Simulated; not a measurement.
Level of theory: DFT PBE, scalar-relativistic, plane waves, PAW. All cells share a 420 eV cutoff and Γ-centred k meshes spaced at most about 0.3 Å⁻¹ (about 0.25 or finer for metals, 2π included). Collinear spin in cells that started with moments and kept them past the coarse steps, no spin elsewhere.

All energies are static (0 K, no zero-point motion).

Two forms of Sc2GaN3 were relaxed alike.

A. (site moments N 0.6 μB)

```cif
data_structure
_symmetry_space_group_name_H-M 'P4/mmm'
_symmetry_Int_Tables_number 123
_cell_length_a 3.1411
_cell_length_b 3.1411
_cell_length_c 8.7053
_cell_angle_alpha 90.000
_cell_angle_beta 90.000
_cell_angle_gamma 90.000
_cell_volume 85.89
loop_
_atom_site_label
_atom_site_type_symbol
_atom_site_symmetry_multiplicity
_atom_site_Wyckoff_symbol
_atom_site_fract_x
_atom_site_fract_y
_atom_site_fract_z
_atom_site_occupancy
Sc1 Sc 2 h 0.50000 0.50000 0.72461 1
Ga1 Ga 1 a 0.00000 0.00000 0.00000 1
N1 N 2 g 0.00000 0.00000 0.78674 1
N2 N 1 d 0.50000 0.50000 0.50000 1
```

B. (no spin)

```cif
data_structure
_symmetry_space_group_name_H-M 'P6/mmm'
_symmetry_Int_Tables_number 191
_cell_length_a 5.4743
_cell_length_b 5.4743
_cell_length_c 3.0265
_cell_angle_alpha 90.000
_cell_angle_beta 90.000
_cell_angle_gamma 120.000
_cell_volume 78.55
loop_
_atom_site_label
_atom_site_type_symbol
_atom_site_symmetry_multiplicity
_atom_site_Wyckoff_symbol
_atom_site_fract_x
_atom_site_fract_y
_atom_site_fract_z
_atom_site_occupancy
Sc1 Sc 2 c 0.33333 0.66667 0.00000 1
Ga1 Ga 1 b 0.00000 0.00000 0.50000 1
N1 N 3 g 0.50000 0.00000 0.50000 1
```

Question: Which would you expect to be lower, and how large is the difference?

Answer: A is lower, by 40 meV/atom. A has space group P4/mmm (No. 123), 14.3 Å³/atom and no gap on its mesh; B has space group P6/mmm (No. 191), 13.1 Å³/atom and no gap. Counting N atoms around Ga and Sc (those within 1.25 times the shortest such distance or 1.15 times the sum of covalent radii; a plus sign parts nearer from farther groups; the shortest distance is added where it is long for a bond), A has Sc 1+4, Ga 2 and B has Sc 6, Ga 6 from 2.7 Å. Their magnetic states differ too, which can make part of the margin. The lower one is the more open, so pressure narrows the difference. In A, Sc has 1 N at 1.96 Å and 4 N at 2.29 Å; around Ga lie 2 N at 1.86 Å; around N on a site of symmetry 4mm lie 1 Ga at 1.86 Å and 4 Sc at 2.29 Å; 1 more site not described. In B, around Sc lie 6 N at 2.19 Å and 5 Sc at 3.03–3.16 Å; Ga is surrounded by 6 N at 2.74 Å and 2 Ga at 3.03 Å; N has 4 Sc at 2.19 Å, 2 Ga at 2.74 Å and 4 N at 2.74 Å. Both come from invented guesses. A third cell relaxed alike, in P-3m1, lies 0.64 eV/atom below the lower of the two.

Another magnetic order may lie lower. Cells relaxed within their symmetry can be saddle points.

Timing: 3 of the runs behind this (PBE cell relaxation; inputs of 6 atoms) took 32 s to 3.9 min of wall time each, on one thread of Arm Neoverse V2. Launch command: `dft run input.yaml --threads 1 --pin off --max-ram 2560MiB --backend cpu --events-out ev --progress --plain --runs-dir out`. The hosts were shared with other jobs. The program was a development build.
